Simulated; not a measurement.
## Strain and the gap of CaCl2 (3R-MoS2 type)

CaCl2 (3R-MoS2 type), relaxed with r2SCAN+rVV10. Space group R3m (No. 160), trigonal; conventional cell a = 3.884 Å, c = 18.645 Å, 27.06 Å³ an atom. Ca has 6 Cl at 2.76 Å; Cl has 3 Ca at 2.76 Å.

The axes x, y and z are those of this cell:
```
Ca Cl
1.0
     1.94189    1.12115    6.21490
    -1.94189    1.12115    6.21490
     0.00000   -2.24230    6.21490
Ca Cl
1 2
Cartesian
  0.0000 0.0000 0.0009
  0.0000 0.0000 7.8261
  0.0000 0.0000 4.6028
```

Unstrained: With PBE the valence top lies at Γ and the conduction bottom at F, 4.315 eV higher; the smallest vertical gap, at Γ–L (0.90 of the way from Γ), is 4.677 eV. A second conduction valley, at L, lies only 28 meV higher, so their order isn't settled. r2SCAN gives an indirect gap of 4.766 eV, from Γ to F; the least direct gap is 5.124 eV at L. A second conduction valley, at L, lies only 23 meV higher, so their order isn't settled. The HSE06 gap is indirect, 5.725 eV (Γ to F), below the direct gap of 6.064 eV at Γ. A second conduction valley, at L, lies only 22 meV higher, so their order isn't settled. Meshes: PBE 8×8×8, r2SCAN 8×8×8, HSE06 6×6×6. Strains are changes of length per length, and xy shears are angles. After each strain the atoms were relaxed again with r2SCAN+rVV10 within the symmetry that the strain leaves, so tilts or polar shifts that break it weren't tested; points keep the names that they have in the unstrained zone. The calculation is spin-unpolarised, and the structure need not be a phase that has been made.

Changes of the least gap in eV (an overlap counts as a negative gap):
```csv
strain,volume change (%),space group,PBE,r2SCAN,HSE06
"epitaxial +2.0 % in the xy plane, free normal strain -1.09 %",+2.9,R3m,-0.064,-0.066,-0.064
uniaxial +2.5 % along x,+2.5,Cm,-0.034,-0.033,-0.031
isotropic -4.0 % on every length,-11.5,R3m,-0.148,-0.155,-0.169
"xy shear, engineering strain (angle) +3.0 %",0.0,P1,-0.040,-0.038,–
```

Epitaxial +2.0 % in the xy plane, free normal strain -1.09 %. HSE06: the gap goes from 5.725 to 5.661 eV (-0.064 eV). Stress change with PBE, compression positive: xx -1.44, yy -1.44, zz -0.08 GPa.

Uniaxial +2.5 % along x, other directions held. HSE06: the gap goes from 5.725 to 5.694 eV (-0.031 eV). Stress change with PBE, compression positive: xx -1.30, yy -0.62, zz -0.20, yz -0.04 GPa.

Isotropic -4.0 % on every length. HSE06: the gap goes from 5.725 to 5.556 eV (-0.169 eV). Stress change with PBE, compression positive: xx +4.47, yy +4.47, zz +2.73 GPa. For HSE06, dE_g/d ln V = 1.4 eV over this step.

Xy shear, engineering strain (angle) +3.0 %. r2SCAN: the gap goes from 4.766 to 4.728 eV (-0.038 eV). Stress change with PBE, compression positive: xx -0.03, yy +0.03, zz -0.01, xy -0.44, xz -0.05 GPa.

Wall time of the runs with 3 atoms in the input: PBE single point (5 runs), 5.1 to 27 s each; r2SCAN single point (5 runs), 14 to 50 s each; HSE06 single point (4 runs), 5.9 to 10 min each. They ran on 2 threads (processor not recorded). This isn't a like-for-like benchmark. The program was a development build.
